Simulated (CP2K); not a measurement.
**CrN under changes of volume**

One of the cells (7.894 Å³/atom); the others are scaled copies at fixed shape and fractional positions:

```
Cr N
1.0
     2.50869    0.00000    0.00000
     0.00000    2.50869    0.00000
     0.00000    0.00000    2.50869
Cr N
1 1
Direct
  0.50000 0.50000 0.50000
  0.00000 0.00000 0.00000
```

The cell was built by a generator and needn't be a form met in nature.

```yaml
Program: CP2K 2026.2
Functional: PBEsol
Potentials_or_basis: GTH_POTENTIALS Cr GTH-PBE-q14; POTENTIAL_UZH N GTH-PBE-q5; TZVP-MOLOPT-SR-GTH, TZVP-MOLOPT-PBE-GTH basis
Density_cutoff: 6803 eV
k_mesh: 11 × 11 × 11
Occupations: fermi-dirac, width 0.05 eV
Spin: collinear spin, ferromagnetic start
Starting_moments: "[3.0, 0.0] μB"
```

```csv
volume (Å³/atom),energy over the lowest point (meV/atom),pressure (GPa),moment (μB per cell)
7.421,7.13,11.5,0.84
7.578,0.00,3.4,0.86
7.736,0.43,-3.7,0.89
7.894,7.35,-9.9,0.93
8.052,19.72,-15.3,0.99
8.210,37.12,-20.2,1.03
8.368,?,?,?
```

Q: What does the run at 8.368 Å³/atom give?

A: Energy over the lowest point 59.22 meV/atom; pressure -24.6 GPa; moment 1.06 μB per cell.

Worked out: A Birch-Murnaghan fit of order 3 (a polynomial in V^(-2/3)) to the other rows has its minimum at 7.65 Å³/atom with B0 = V·E''(V) = 346 GPa and B' = 6.1. It gives 58.56 meV/atom at 8.368 Å³/atom, against the run's 59.22, and -dE/dV = -23.6 GPa, against -24.6. A parabola through the other rows of the moment, of slope 0.423 μB per Å³/atom there, extrapolates to 1.10 μB, against the run's 1.06.

Energies are extrapolated to zero smearing.

Caveats: the potentials were made for another functional, which shifts forces and pressure; the basis of atomic orbitals isn't converged, which shifts pressures, moduli and gaps; a cell with one magnetic atom can't hold antiferromagnetic order, which such compounds often take.

Cost: 7 timed runs behind this (PBEsol single point; inputs of 2 atoms) needed 2 to 7.7 min of wall time each (median 3.3 min), on one thread of Arm Neoverse V2. Launch command: `OMP_NUM_THREADS=1 cp2k.psmp -i crn_eos.inp -o crn_eos.out`. The hosts were shared with other jobs.
